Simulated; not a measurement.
# TaN/AlN/RuAl: conductance against the thickness of the layer, part 6 of 7

Aim: the conductance of TaN/AlN/RuAl junctions as the barrier thickens. The lower electrode is TaN rock salt(001), the upper one RuAl B2(001); the barrier is AlN zinc blende(001) (N and Al faces). In the first transport cell, after relaxation, the nearest pair of electrode and barrier is Ta–N at 2.21 Å, at a slant, at the lower face and Al–Al at 2.85 Å, at a slant, at the upper one. All share a net of side 3.118 Å, which strains the lower electrode by -0.2 %, the upper one by +3.9 % and the barrier by +0.2 %, against typed lattice constants near PBE's. The first steps treat the bulk electrodes alone.

PBE DFT, plane waves, PAW files (the session's first sound run).

So far, transmission at the Fermi level (a spin, zone mean): step 5 (transmission over a wide range of energy) 5.0e-4; step 6 (43 atoms, atomic planes in the barrier 4, gap between the …) 0.0204; step 7 (45 atoms, atomic planes in the barrier 6, gap between the …) 0.00884.

### Step 10. Conductance on a fine mesh, 51 atoms

Level of this step: PBE DFT, plane waves, PAW files; ballistic transmission by layer matching between semi-infinite leads.

System of this step: TaN/AlN/RuAl. The cell holds 51 atoms: 18 N, 12 Ta, 14 Al and 7 Ru. Cell: a = 3.118 Å, b = 3.118 Å, c = 74.299 Å, α = 90.0°, β = 90.0°, γ = 90.0°. Regions: left electrode, 24 atoms (12 N and 12 Ta); barrier, 12 atoms (6 N and 6 Al); right electrode, 15 atoms (8 Al and 7 Ru). Vacuum lies along c.

Barrier layers are added or taken out in the middle, and the relaxed faces stay.

Contents of input.yaml:

```yaml
crystal:
  lattice:
    - [3.118, 0.0, 0.0]
    - [0.0, 3.118, 0.0]
    - [0.0, 0.0, 74.2990839179]
  atoms:
    - { symbol: "N", position: [0.5, 0.5, 0.094213813] }
    - { symbol: Ta, position: [0.0, 0.0, 0.094213813] }
    - { symbol: "N", position: [0.0, 0.0, 0.1239704077] }
    - { symbol: Ta, position: [0.5, 0.5, 0.1239704077] }
    - { symbol: "N", position: [0.5, 0.5, 0.1537270025] }
    - { symbol: Ta, position: [0.0, 0.0, 0.1537270025] }
    - { symbol: "N", position: [0.0, 0.0, 0.1834835972] }
    - { symbol: Ta, position: [0.5, 0.5, 0.1834835972] }
    - { symbol: "N", position: [0.5, 0.5, 0.2132401919] }
    - { symbol: Ta, position: [0.0, 0.0, 0.2132401919] }
    - { symbol: "N", position: [0.0, 0.0, 0.2429967866] }
    - { symbol: Ta, position: [0.5, 0.5, 0.2429967866] }
    - { symbol: "N", position: [0.5, 0.5, 0.2727533814] }
    - { symbol: Ta, position: [0.0, 0.0, 0.2727533814] }
    - { symbol: "N", position: [0.0, 0.0, 0.3025099761] }
    - { symbol: Ta, position: [0.5, 0.5, 0.3025099761] }
    - { symbol: "N", position: [0.5, 0.5, 0.3322665708] }
    - { symbol: Ta, position: [0.0, 0.0, 0.3322665708] }
    - { symbol: "N", position: [0.0, 0.0, 0.3620231655] }
    - { symbol: Ta, position: [0.5, 0.5, 0.3620231655] }
    - { symbol: "N", position: [0.5, 0.5, 0.3917797602] }
    - { symbol: Ta, position: [0.0, 0.0, 0.3917797602] }
    - { symbol: "N", position: [0.0, 0.0, 0.418334689] }
    - { symbol: Ta, position: [0.5, 0.5, 0.4261960624] }
    - { symbol: "N", position: [0.5, 0.0, 0.4473017928] }
    - { symbol: Al, position: [0.5, 0.5, 0.4628968476] }
    - { symbol: "N", position: [0.0, 0.5, 0.4777768444] }
    - { symbol: Al, position: [0.0, 0.0, 0.4924540144] }
    - { symbol: "N", position: [0.5, 0.0, 0.5073501829] }
    - { symbol: Al, position: [0.5, 0.5, 0.5220660781] }
    - { symbol: "N", position: [0.0, 0.5, 0.5369622467] }
    - { symbol: Al, position: [0.0, 0.0, 0.5516781419] }
    - { symbol: "N", position: [0.5, 0.0, 0.5665743104] }
    - { symbol: Al, position: [0.5, 0.5, 0.5812902057] }
    - { symbol: "N", position: [0.0, 0.5, 0.5960539566] }
    - { symbol: Al, position: [0.0, 0.0, 0.6114285664] }
    - { symbol: Al, position: [0.5, 0.5, 0.6356423892] }
    - { symbol: Ru, position: [0.0, 0.0, 0.6510639152] }
    - { symbol: Al, position: [0.5, 0.5, 0.6706579361] }
    - { symbol: Ru, position: [0.0, 0.0, 0.690251957] }
    - { symbol: Al, position: [0.5, 0.5, 0.7098459779] }
    - { symbol: Ru, position: [0.0, 0.0, 0.7294399988] }
    - { symbol: Al, position: [0.5, 0.5, 0.7490340197] }
    - { symbol: Ru, position: [0.0, 0.0, 0.7686280406] }
    - { symbol: Al, position: [0.5, 0.5, 0.7882220616] }
    - { symbol: Ru, position: [0.0, 0.0, 0.8078160825] }
    - { symbol: Al, position: [0.5, 0.5, 0.8274101034] }
    - { symbol: Ru, position: [0.0, 0.0, 0.8470041243] }
    - { symbol: Al, position: [0.5, 0.5, 0.8665981452] }
    - { symbol: Ru, position: [0.0, 0.0, 0.8861921661] }
    - { symbol: Al, position: [0.5, 0.5, 0.905786187] }
kpoints:
  mp_grid: { grid: [10, 10, 1] }
scf:
  occupations: { method: fermi_dirac, width: 0.1 }
  max_iter: 150
hamiltonian:
  xc: pbe
output:
  transmission:
    kmesh: [26, 26]
    e_range: [-0.26, 0.27]
    de: 0.0375
    leads: [[10, 12], [43, 45]]
```

Launch:

```
$ dft run input.yaml --threads 4 --pin off --max-ram 12288MiB --backend cpu --events-out ev --progress --plain --runs-dir out
```

Numbers of over 12 decimals in the logs are rounded to 6 here.

Log:

```text
Engine: dft, aarch64-unknown-linux-gnu
Pseudopotentials: kind: paw
Pseudopotential: N, paw, valence charge 5, recommended cutoff 420 eV (normal), N.paw
Pseudopotential: Ta, paw, valence charge 13, recommended cutoff 420 eV (normal), Ta.paw
Pseudopotential: Al, paw, valence charge 3, recommended cutoff 420 eV (normal), Al.paw
Pseudopotential: Ru, paw, valence charge 16, recommended cutoff 420 eV (normal), Ru.paw
Functional definition: PBE
  parameter kappa = 0.804
  parameter beta = 0.066725
  exchange = pbe_x(kappa = kappa, mu = beta*pi^2/3)
  correlation = pbe_c(beta = beta)
Crystal: 51 atoms, lattice volume = 722.330 Å³
Basis set: ecut = 420 eV, 14225 PW (Γ)
Bands: 251, of which v1, the nominal top of the filled ones, is band 200 counted from 1 (199 counted from 0)
Symmetry: 4 space group operations
Space group: Pmm2 (ITA 25), of the structure as read, at distance tolerance 9.0e-5 Å
k-points: 36 of 100
Non-local potential: N, projectors of the file, l = 0: 2, l = 1: 2, l = 2: 1
Non-local potential: Ta, projectors of the file, l = 0: 3, l = 1: 2, l = 2: 2, l = 3: 1
Non-local potential: Al, projectors of the file, l = 0: 2, l = 1: 2, l = 2: 1
Non-local potential: Ru, projectors of the file, l = 0: 3, l = 1: 2, l = 2: 2, l = 3: 1
PAW form: soft (Blöchl's): semilocal exchange-correlation on the pseudo side does not see the compensation charge
PAW one-centre angular grid: N, 110 points (default); XC on 64 Gauss nodes
PAW one-centre angular grid: Ta, 590 points (default); XC on 64 Gauss nodes
PAW one-centre angular grid: Al, 110 points (default); XC on 64 Gauss nodes
PAW one-centre angular grid: Ru, 590 points (default); XC on 64 Gauss nodes
Initial density: superposition of atomic densities (neutral atoms: chi_scale 0, normalization atom), corrected by the library's trained network
Initial wavefunctions: pseudopotential atomic-orbital guess
Functional: x = pbe(κ = 0.804, μ = 0.219515), c = pbe(β = 0.066725)
SCF iter   1: F=—  HF=-174815.727066 eV  |F-HF|=—  |Δ(HF+E_count)|=         —  Δρ=6.30e-3  dr2=2.01e1  ethr=1.77e-3  ⟨swp⟩=8.8  Hψ=42771  notcnv=0  defer=108
preconditioner: auto → LDOS  [metal: Δε(μ)=0.004 eV  Ē_g=8.221 eV  σ=0.100 eV  W_gap=0.01  n_scr=190 (ndim 8)  ℏωp=21.8 eV  f_vac=0.145  D(μ)=22.17/eV (n_scr^D=170)  β→1.0]
SCF iter   2: F=—  HF=-174815.658351 eV  |F-HF|=—  |Δ(HF+E_count)|=   6.87e-2  Δρ=2.60e-3  dr2=6.20e-1  ethr=1.77e-3  ⟨swp⟩=3.0  Hψ=12451  notcnv=0  defer=158
SCF iter   3: F=—  HF=-174815.647089 eV  |F-HF|=—  |Δ(HF+E_count)|=   1.13e-2  Δρ=2.11e-3  dr2=1.78e-1  ethr=1.55e-4  ⟨swp⟩=3.1  Hψ=20603  notcnv=0  defer=158
SCF iter   4: F=—  HF=-174815.628844 eV  |F-HF|=—  |Δ(HF+E_count)|=   1.82e-2  Δρ=1.13e-3  dr2=4.75e-2  ethr=4.46e-5  ⟨swp⟩=2.9  Hψ=16462  notcnv=0  defer=148
SCF iter   5: F=—  HF=-174815.624962 eV  |F-HF|=—  |Δ(HF+E_count)|=   3.88e-3  Δρ=2.66e-4  dr2=9.46e-3  ethr=1.19e-5  ⟨swp⟩=2.2  Hψ=13362  notcnv=0  defer=140
SCF iter   6: F=—  HF=-174815.624680 eV  |F-HF|=—  |Δ(HF+E_count)|=   2.81e-4  Δρ=1.07e-4  dr2=1.11e-3  ethr=2.37e-6  ⟨swp⟩=2.4  Hψ=11848  notcnv=0  defer=140
SCF iter   7: F=—  HF=-174815.624669 eV  |F-HF|=—  |Δ(HF+E_count)|=   1.19e-5  Δρ=4.42e-5  dr2=9.24e-5  ethr=2.78e-7  ⟨swp⟩=2.2  Hψ=11955  notcnv=0  defer=140
SCF iter   8: F=—  HF=-174815.624419 eV  |F-HF|=—  |Δ(HF+E_count)|=   2.49e-4  Δρ=1.99e-5  dr2=1.13e-5  ethr=2.31e-8  ⟨swp⟩=2.5  Hψ=12852  notcnv=0  defer=137
SCF iter   9: F=—  HF=-174815.624420 eV  |F-HF|=—  |Δ(HF+E_count)|=   7.95e-7  Δρ=9.51e-6  dr2=2.98e-6  ethr=2.83e-9  ⟨swp⟩=2.8  Hψ=13243  notcnv=0  defer=137
SCF iter  10: F=—  HF=-174815.624420 eV  |F-HF|=—  |Δ(HF+E_count)|=   2.94e-7  Δρ=4.25e-6  dr2=8.46e-7  ethr=7.46e-10  ⟨swp⟩=2.3  Hψ=12796  notcnv=0  defer=137
SCF iter  11: F=—  HF=-174815.624420 eV  |F-HF|=—  |Δ(HF+E_count)|=   2.45e-8  Δρ=2.12e-6  dr2=3.52e-7  ethr=2.12e-10  ⟨swp⟩=2.2  Hψ=12590  notcnv=0  defer=138
SCF iter  12: F=-174815.624420 eV  HF=-174815.624420 eV  |F-HF|=5.70e-8  |Δ(HF+E_count)|=   1.82e-8  Δρ=1.37e-6  dr2=6.95e-8  ethr=2.50e-11  ⟨swp⟩=14.4  Hψ=30235  notcnv=0
SCF 1 converged in 12 iterations: F = -174815.624420 eV  dr2 = 6.95e-8
[...]
transmission: 1314 of 13132 steps passed
transmission: 2627 of 13132 steps passed
WARN: the run was ended behind the SCF: a stop after 3149 completed steps of the transmission. The result of record stands; what else was asked for is given out only as far as it was finished by then, or is formed of that. The run will not end as completed
SCF converged after 12 iterations
Free energy (F): -174815.624420 eV
Harris-Foulkes:  -174815.624420 eV  (|F-HF|=5.70e-8)
Internal energy: -174814.882627 eV  (E = F + TS)
E sigma→0 (E₀):  -174815.253524 eV
Entropy (-TS):   -0.741794 eV (-14.545 meV/atom)
Fermi energy:    13.045870 eV
--- Per-component energies (eV) ---
  E_band       = -3323.251356
  E_kinetic    = 10743.463590
  E_local      = -536689.439965  (includes V_loc(G=0)·N_el)
  E_nonlocal   = 3539.555507
  E_hartree    = 264169.281438
  E_xc         = -5618.710698
  E_vxc        = -5938.058722  (∫ρ·V_xc dr)
  E_paw        = -133828.895567  (= ΣΔE_a)
  E_vpaw       = -3317.307818  (= ΣTr[D̂ρ^β])
  E_aug_tail   = 0.001389  (compensation charges beyond the density's cutoff)
  E_ewald      = 222869.861678
  E_smearing   = -0.741794  (= −TS)
  E_closure    = -0.000000  (closes the sum)
  Σ components = -174815.624420   (vs F -174815.624420, Δ=0.00e0)
--- Band table (eV; the first three rows and the last of 36) ---
  k-point 0: bands = [... 196 lower, 12.3774, 12.4771, 12.4772, 12.5745, 12.8203, 12.8217, 12.8501, 12.8590, ... 47 higher]
  k-point 1: bands = [... 196 lower, 12.3759, 12.3923, 12.3995, 12.6347, 12.6423, 12.6725, 12.7222, 12.7911, ... 47 higher]
  k-point 2: bands = [... 196 lower, 12.2317, 12.2373, 12.2797, 12.3695, 12.4677, 12.4726, 12.5596, 12.5644, ... 47 higher]
  k-point 35: bands = [... 196 lower, 13.6157, 13.7502, 13.7582, 13.9525, 14.0371, 14.0624, 14.1258, 14.1309, ... 47 higher]
Error: SIGTERM received: cancelled by the caller after 3149 completed steps of the transmission, in an analysis behind the self-consistent cycle: that cycle's result was reported, and what else the deck asks for behind it is given out only as far as it was finished by then, or is formed of that: a resume of the run directory makes the rest
```

Wall time 10 min (4 threads of Arm Neoverse V2, shared host); peak memory 6.5 GiB.

The run was cut off at the time limit after its SCF cycle had converged; no result of it is taken.

The program's message: “Error: SIGTERM received: cancelled by the caller after 3149 completed steps of the transmission, in an analysis behind the self-consistent cycle: that cycle's result was reported, and what else the de …”

### Step 11. Conductance on a fine mesh, 53 atoms

System of this step: TaN/AlN/RuAl. The cell holds 53 atoms: 19 N, 12 Ta, 15 Al and 7 Ru. Its edges and angles: a = 3.118 Å, b = 3.118 Å, c = 76.499 Å, α = 90.0°, β = 90.0°, γ = 90.0°. Regions: left electrode, 24 atoms (12 N and 12 Ta); barrier, 14 atoms (7 N and 7 Al); right electrode, 15 atoms (8 Al and 7 Ru). Vacuum lies along c.

Barrier layers are added or taken out in the middle, and the relaxed faces stay.

Contents of input.yaml:

```yaml
crystal:
  lattice:
    - [3.118, 0.0, 0.0]
    - [0.0, 3.118, 0.0]
    - [0.0, 0.0, 76.4992331287]
  atoms:
    - { symbol: "N", position: [0.5, 0.5, 0.0915041853] }
    - { symbol: Ta, position: [0.0, 0.0, 0.0915041853] }
    - { symbol: "N", position: [0.0, 0.0, 0.1204049681] }
    - { symbol: Ta, position: [0.5, 0.5, 0.1204049681] }
    - { symbol: "N", position: [0.5, 0.5, 0.149305751] }
    - { symbol: Ta, position: [0.0, 0.0, 0.149305751] }
    - { symbol: "N", position: [0.0, 0.0, 0.1782065339] }
    - { symbol: Ta, position: [0.5, 0.5, 0.1782065339] }
    - { symbol: "N", position: [0.5, 0.5, 0.2071073168] }
    - { symbol: Ta, position: [0.0, 0.0, 0.2071073168] }
    - { symbol: "N", position: [0.0, 0.0, 0.2360080997] }
    - { symbol: Ta, position: [0.5, 0.5, 0.2360080997] }
    - { symbol: "N", position: [0.5, 0.5, 0.2649088826] }
    - { symbol: Ta, position: [0.0, 0.0, 0.2649088826] }
    - { symbol: "N", position: [0.0, 0.0, 0.2938096655] }
    - { symbol: Ta, position: [0.5, 0.5, 0.2938096655] }
    - { symbol: "N", position: [0.5, 0.5, 0.3227104484] }
    - { symbol: Ta, position: [0.0, 0.0, 0.3227104484] }
    - { symbol: "N", position: [0.0, 0.0, 0.3516112313] }
    - { symbol: Ta, position: [0.5, 0.5, 0.3516112313] }
    - { symbol: "N", position: [0.5, 0.5, 0.3805120142] }
    - { symbol: Ta, position: [0.0, 0.0, 0.3805120142] }
    - { symbol: "N", position: [0.0, 0.0, 0.4063032124] }
    - { symbol: Ta, position: [0.5, 0.5, 0.4139384895] }
    - { symbol: "N", position: [0.5, 0.0, 0.4344372104] }
    - { symbol: Al, position: [0.5, 0.5, 0.4495837451] }
    - { symbol: "N", position: [0.0, 0.5, 0.4640357871] }
    - { symbol: Al, position: [0.0, 0.0, 0.4782908356] }
    - { symbol: "N", position: [0.5, 0.0, 0.4927585843] }
    - { symbol: Al, position: [0.5, 0.5, 0.5070512444] }
    - { symbol: "N", position: [0.0, 0.5, 0.521518993] }
    - { symbol: Al, position: [0.0, 0.0, 0.5358116531] }
    - { symbol: "N", position: [0.5, 0.0, 0.5502794017] }
    - { symbol: Al, position: [0.5, 0.5, 0.5645720618] }
    - { symbol: "N", position: [0.0, 0.5, 0.5790398104] }
    - { symbol: Al, position: [0.0, 0.0, 0.5933324705] }
    - { symbol: "N", position: [0.5, 0.0, 0.6076716099] }
    - { symbol: Al, position: [0.5, 0.5, 0.6226040396] }
    - { symbol: Al, position: [0.0, 0.0, 0.646121463] }
    - { symbol: Ru, position: [0.5, 0.5, 0.6610994596] }
    - { symbol: Al, position: [0.0, 0.0, 0.6801299485] }
    - { symbol: Ru, position: [0.5, 0.5, 0.6991604373] }
    - { symbol: Al, position: [0.0, 0.0, 0.7181909262] }
    - { symbol: Ru, position: [0.5, 0.5, 0.7372214151] }
    - { symbol: Al, position: [0.0, 0.0, 0.7562519039] }
    - { symbol: Ru, position: [0.5, 0.5, 0.7752823928] }
    - { symbol: Al, position: [0.0, 0.0, 0.7943128816] }
    - { symbol: Ru, position: [0.5, 0.5, 0.8133433705] }
    - { symbol: Al, position: [0.0, 0.0, 0.8323738593] }
    - { symbol: Ru, position: [0.5, 0.5, 0.8514043482] }
    - { symbol: Al, position: [0.0, 0.0, 0.870434837] }
    - { symbol: Ru, position: [0.5, 0.5, 0.8894653259] }
    - { symbol: Al, position: [0.0, 0.0, 0.9084958147] }
kpoints:
  mp_grid: { grid: [10, 10, 1] }
scf:
  occupations: { method: fermi_dirac, width: 0.1 }
  max_iter: 150
hamiltonian:
  xc: pbe
output:
  transmission:
    kmesh: [26, 26]
    e_range: [-0.26, 0.27]
    de: 0.0375
    leads: [[10, 12], [45, 47]]
```

Log:

```text
Engine: dft, aarch64-unknown-linux-gnu
Pseudopotentials: kind: paw
Pseudopotential: N, paw, valence charge 5, recommended cutoff 420 eV (normal), N.paw
Pseudopotential: Ta, paw, valence charge 13, recommended cutoff 420 eV (normal), Ta.paw
Pseudopotential: Al, paw, valence charge 3, recommended cutoff 420 eV (normal), Al.paw
Pseudopotential: Ru, paw, valence charge 16, recommended cutoff 420 eV (normal), Ru.paw
Functional definition: PBE
  parameter kappa = 0.804
  parameter beta = 0.066725
  exchange = pbe_x(kappa = kappa, mu = beta*pi^2/3)
  correlation = pbe_c(beta = beta)
Crystal: 53 atoms, lattice volume = 743.720 Å³
Basis set: ecut = 420 eV, 14671 PW (Γ)
Bands: 257, of which v1, the nominal top of the filled ones, is band 204 counted from 1 (203 counted from 0)
Symmetry: 4 space group operations
Space group: Pmm2 (ITA 25), of the structure as read, at distance tolerance 9.1e-5 Å
k-points: 36 of 100
Non-local potential: N, projectors of the file, l = 0: 2, l = 1: 2, l = 2: 1
Non-local potential: Ta, projectors of the file, l = 0: 3, l = 1: 2, l = 2: 2, l = 3: 1
Non-local potential: Al, projectors of the file, l = 0: 2, l = 1: 2, l = 2: 1
Non-local potential: Ru, projectors of the file, l = 0: 3, l = 1: 2, l = 2: 2, l = 3: 1
PAW form: soft (Blöchl's): semilocal exchange-correlation on the pseudo side does not see the compensation charge
PAW one-centre angular grid: N, 110 points (default); XC on 64 Gauss nodes
PAW one-centre angular grid: Ta, 590 points (default); XC on 64 Gauss nodes
PAW one-centre angular grid: Al, 110 points (default); XC on 64 Gauss nodes
PAW one-centre angular grid: Ru, 590 points (default); XC on 64 Gauss nodes
Initial density: superposition of atomic densities (neutral atoms: chi_scale 0, normalization atom), corrected by the library's trained network
Initial wavefunctions: pseudopotential atomic-orbital guess
Functional: x = pbe(κ = 0.804, μ = 0.219515), c = pbe(β = 0.066725)
SCF iter   1: F=—  HF=-175739.939163 eV  |F-HF|=—  |Δ(HF+E_count)|=         —  Δρ=6.29e-3  dr2=2.34e1  ethr=1.77e-3  ⟨swp⟩=8.8  Hψ=43318  notcnv=0  defer=152
preconditioner: auto → LDOS  [metal: Δε(μ)=0.003 eV  Ē_g=8.316 eV  σ=0.100 eV  W_gap=0.01  n_scr=200 (ndim 8)  ℏωp=21.8 eV  f_vac=0.141  D(μ)=22.20/eV (n_scr^D=172)  β→1.0]
SCF iter   2: F=—  HF=-175739.883261 eV  |F-HF|=—  |Δ(HF+E_count)|=   5.59e-2  Δρ=2.71e-3  dr2=6.97e-1  ethr=1.77e-3  ⟨swp⟩=3.2  Hψ=13771  notcnv=0  defer=200
SCF iter   3: F=—  HF=-175739.849338 eV  |F-HF|=—  |Δ(HF+E_count)|=   3.39e-2  Δρ=1.69e-3  dr2=2.00e-1  ethr=1.71e-4  ⟨swp⟩=3.0  Hψ=20854  notcnv=0  defer=199
SCF iter   4: F=—  HF=-175739.837617 eV  |F-HF|=—  |Δ(HF+E_count)|=   1.17e-2  Δρ=9.27e-4  dr2=5.23e-2  ethr=4.91e-5  ⟨swp⟩=2.4  Hψ=16484  notcnv=0  defer=198
SCF iter   5: F=—  HF=-175739.834299 eV  |F-HF|=—  |Δ(HF+E_count)|=   3.32e-3  Δρ=2.84e-4  dr2=1.27e-2  ethr=1.28e-5  ⟨swp⟩=2.0  Hψ=12106  notcnv=0  defer=198
SCF iter   6: F=—  HF=-175739.834064 eV  |F-HF|=—  |Δ(HF+E_count)|=   2.34e-4  Δρ=1.14e-4  dr2=1.70e-3  ethr=3.11e-6  ⟨swp⟩=2.1  Hψ=11391  notcnv=0  defer=198
SCF iter   7: F=—  HF=-175739.834079 eV  |F-HF|=—  |Δ(HF+E_count)|=   1.50e-5  Δρ=4.67e-5  dr2=1.37e-4  ethr=4.17e-7  ⟨swp⟩=2.1  Hψ=11182  notcnv=0  defer=198
SCF iter   8: F=—  HF=-175739.834081 eV  |F-HF|=—  |Δ(HF+E_count)|=   2.42e-6  Δρ=1.97e-5  dr2=1.41e-5  ethr=3.36e-8  ⟨swp⟩=2.1  Hψ=12197  notcnv=0  defer=198
SCF iter   9: F=—  HF=-175739.835114 eV  |F-HF|=—  |Δ(HF+E_count)|=   1.03e-3  Δρ=9.26e-6  dr2=3.19e-6  ethr=3.45e-9  ⟨swp⟩=2.2  Hψ=13111  notcnv=0  defer=199
SCF iter  10: F=—  HF=-175739.835115 eV  |F-HF|=—  |Δ(HF+E_count)|=   3.35e-7  Δρ=4.18e-6  dr2=7.54e-7  ethr=7.81e-10  ⟨swp⟩=2.2  Hψ=12727  notcnv=0  defer=198
SCF iter  11: F=—  HF=-175739.835115 eV  |F-HF|=—  |Δ(HF+E_count)|=   3.14e-8  Δρ=2.80e-6  dr2=3.60e-7  ethr=1.85e-10  ⟨swp⟩=2.7  Hψ=13238  notcnv=0  defer=198
SCF iter  12: F=—  HF=-175739.835115 eV  |F-HF|=—  |Δ(HF+E_count)|=   2.35e-8  Δρ=2.81e-6  dr2=1.89e-7  ethr=8.82e-11  ⟨swp⟩=2.7  Hψ=13036  notcnv=0  defer=197
```

Elapsed: 6.4 min, on 4 threads; peak memory 6.7 GiB.

Residual by cycle:

cycle, log10 residual and a bar from the least value:
```
        1        1.4 ##############################
        2       -0.2 ########################
        3       -0.7 ######################
        4       -1.3 ####################
        5       -1.9 ##################
        6       -2.8 ###############
        7       -3.9 ###########
        8       -4.9 #######
        9       -5.5 #####
       10       -6.1 ##
       11       -6.4 #
       12       -6.7
```

The run was cut off at its time limit.

After 12 cycles the residual stands at 1.9e-7.

[end of part 6 of 7]

[Logs are printed without paths, hosts, clocks, repeated set-up lines and the standing remarks that a program may print on its own settings, such as how far it seeks lower states.]

[Hosts, paths, dates, database ids (printed as entryN), source tags and the programs' standing remarks are cut or masked in the printed files.]
